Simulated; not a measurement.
Input

```yaml
crystal:
  lattice:
    - [14.0, 0.0, 0.0]
    - [0.0, 14.4, 0.0]
    - [0.0, 0.0, 14.8]
  atoms:
    - { symbol: Zr, position: [0.5, 0.5, 0.5], spin: 4.0 }
  symmetry: { detect: false, time_reversal: true }
hamiltonian:
  xc: r2scan
  pseudopotentials:
    kind: paw
    paw:
      Zr: "pseudopotentials/Zr.paw"
basis:
  ecutwfc: 500
  fft_grid_basis: typed
kpoints:
  mp_grid: { grid: [1, 1, 1], shift: [0, 0, 0] }
magnetization:
  spin_polarized: true
scf:
  occupations: { method: fermi_dirac, width: 0.01 }
output:
  write_density: true
  write_potential: true
  elf: true
  volumetric_format: npy
```

Output

```
Warning: where an SCF of this run starts from atoms to list the orders of its open shells, Zr (site 0, from 0) starts with 2.00 μB on its 4d shell, in the place of the 4.00 μB that the deck gives it: its open shells can hold no more by Hund's first rule. To start from spheres of the given moment, type scf.initial_density.shell_occupations: []
Engine: dft, x86_64-unknown-linux-gnu
Pseudopotentials: kind: paw
Pseudopotential: Zr, paw, valence charge 12, recommended cutoff 500 eV (meta_gga) 
Functional definition: r2SCAN
  parameter k0 = 0.174
  parameter k1 = 0.065
  parameter a1 = 4.9479
  exchange = r2scan_x(k0 = k0, k1 = k1, a1 = a1)
  correlation = r2scan_c
Crystal: 1 atoms, lattice volume = 2983.680 Å³
Basis set: ecut = 500 eV, 75747 PW (Γ), exchange–correlation on 432×432×432 points (64 copies of the dense FFT grid, shifted against one another)
Bands: 12, of which v1, the nominal top of the filled ones, is band 6 counted from 1 (5 counted from 0)
Symmetry: 1 space group operations
k-points: 1
Non-local potential: Zr, projectors of the file, l = 0: 3, l = 1: 2, l = 2: 2, l = 3: 2
PAW form: soft (Blöchl's): semilocal exchange-correlation on the pseudo side does not see the compensation charge
PAW frozen core: Zr, regenerated for the run's functional (the file was generated under x = pbe(κ = 0.804, μ = 0.2195149727645171), c = pbe(β = 0.06672455060314922))
PAW one-centre angular grid: Zr, 590 points (default); XC on 160 Gauss nodes
Initial density: superposition of atomic densities (neutral atoms: chi_scale 0, normalization atom)
Starting moments: Σ|m| = 4 μB on 1 of 1 site
Initial wavefunctions: pseudopotential atomic-orbital guess
Functional: x = r2scan, c = r2scan; τ floored in thin density (d = 2e-4 eV/Å³)
iter 1 solved again at ethr=2.47e-3 eV; its pass at ethr=3.10e-3 eV (dr2=2.97e-1 eV) is discarded
SCF iter   1: F=—  HF=-4188.076588 eV  |F-HF|=—  |Δ(HF+E_count)|=         —  Δρ=5.30e-3 (↑5.30e-3 ↓3.37e-4)  dr2=2.96e-1  dr2_τ=1.42e-2  dr2_m=1.93e-1  M=2.000 μB ∫|m|=2.026 μB  β_m=1.00  ethr=2.47e-3  ⟨swp⟩=2.0  Hψ=188  notcnv=0
Mixer restart at iter 1: flushing history
spin=Collinear: Resta preconditioning applied to the charge; magnetization (m = ρ↑ − ρ↓) channel mixes plain (no charge-response kernel on spin).
SCF iter   2: F=—  HF=-4189.308311 eV  |F-HF|=—  |Δ(HF+E_count)|=         —  Δρ=2.47e-3 (↑2.47e-3 ↓1.47e-3)  dr2=1.65e-1  dr2_τ=1.61e-3  dr2_m=7.33e-3  M=2.000 μB ∫|m|=2.074 μB  β_m=1.00  ethr=2.47e-3  ⟨swp⟩=3.0  Hψ=54  notcnv=0
SCF iter   3: F=—  HF=-4188.942492 eV  |F-HF|=—  |Δ(HF+E_count)|=   3.66e-1  Δρ=1.44e-4 (↑1.44e-4 ↓1.20e-4)  dr2=1.23e-3  dr2_τ=4.08e-5  dr2_m=8.77e-5  M=2.000 μB ∫|m|=2.088 μB  β_m=1.00  ethr=4.17e-4  ⟨swp⟩=3.5  Hψ=59  notcnv=0  defer=1
...
SCF converged after 6 iterations
Stability not told: the lowest value that the SCF's own minimisation read on its close, 1.0e-1 (residual 2.5e-3), is positive but too near zero to vouch for directions that it does not look along: no lower mode is shown, and none is ruled out
Magnetization: 4.0000 μB (8.0000 up, 4.0000 down)
Absolute magnetization: 4.0073 μB (∫|ρ↑−ρ↓|, with the PAW one-centre terms)
Spin contamination: 0.0031 ħ² per cell (⟨S²⟩ above its minimum at these occupations)
Per-site moments (μB) at R_I (Å): [(3.999720711544319, 5.775)]
Free energy (F): -4189.344981 eV
Harris-Foulkes:  -4189.344981 eV  (|F-HF|=4.97e-9)
Internal energy: -4189.344981 eV  (E = F + TS)
E sigma→0 (E₀):  -4189.344981 eV
Fermi energy:    -2.374275 eV
--- Per-component energies (eV) ---
  E_band       = -302.807363
  E_kinetic    = 332.552356
  E_local      = -2112.487876  (includes V_loc(G=0)·N_el)
  E_nonlocal   = 85.665335
  E_hartree    = 834.464437
  E_xc         = -152.191323
  E_vxc        = -208.205106  (∫ρ·V_xc dr)
  E_paw        = -2973.010504  (= ΣΔE_a)
  E_vpaw       = -83.679845  (= ΣTr[D̂ρ^β])
  E_aug_tail   = 0.000011  (compensation charges beyond the density's cutoff)
  E_vtau       = 14.418670  (kinetic-family band-sum trace: ∫τ·v_τ [+ j·A + Jᵃ·Aᵃ] dr)
  E_ewald      = -204.172675
  E_core_change = -0.164742  (= ΣΔE_core)
  E_smearing   = -0.000000  (= −TS)
  E_closure    = 0.000000  (closes the sum)
  Σ components = -4189.344981   (vs F -4189.344981, Δ=0.00e0)
--- Band table (eV) ---
  k-point 0 ↑: bands = ["-53.7753", "-31.3757", "-31.3756", "-31.3756", "-4.2072", "-3.0779", "-3.0779", "-3.0779", "-1.6748", "-1.6747", "-1.0726", "-1.0715"]
  k-point 0 ↓: bands = ["-52.4370", "-29.6759", "-29.6758", "-29.6758", "-0.9721", "0.0656", "0.0674", "0.2801", "0.4875", "0.5068", "0.5245", "0.5863"]
Error: SIGTERM received: cancelled ahead of the end of the searches for a lower state and the checks behind the self-consistent cycle: the result that stood is reported, with what was made of it, and may lie above the state on which the run would have ended. A resume of goes on from the state saved last, or from a result that was left at `state.next`, and makes the searches and checks that nothing else bars: give the resume the same folder of runs
Name the folder of runs with --runs-dir
```

The run was cut off at its time limit.

Cost: the run behind this was stopped at its time limit after 27 min of wall time on 4 threads of Intel Xeon 6975P-C (Granite Rapids), with a peak memory of 5.6 GiB. Launch command: `dft run input.yaml --threads 4 --pin off --max-ram 8192MiB --backend cpu --events-out ev --progress --plain --runs-dir out`. The host was shared, so the time is rough. The program was a development build.
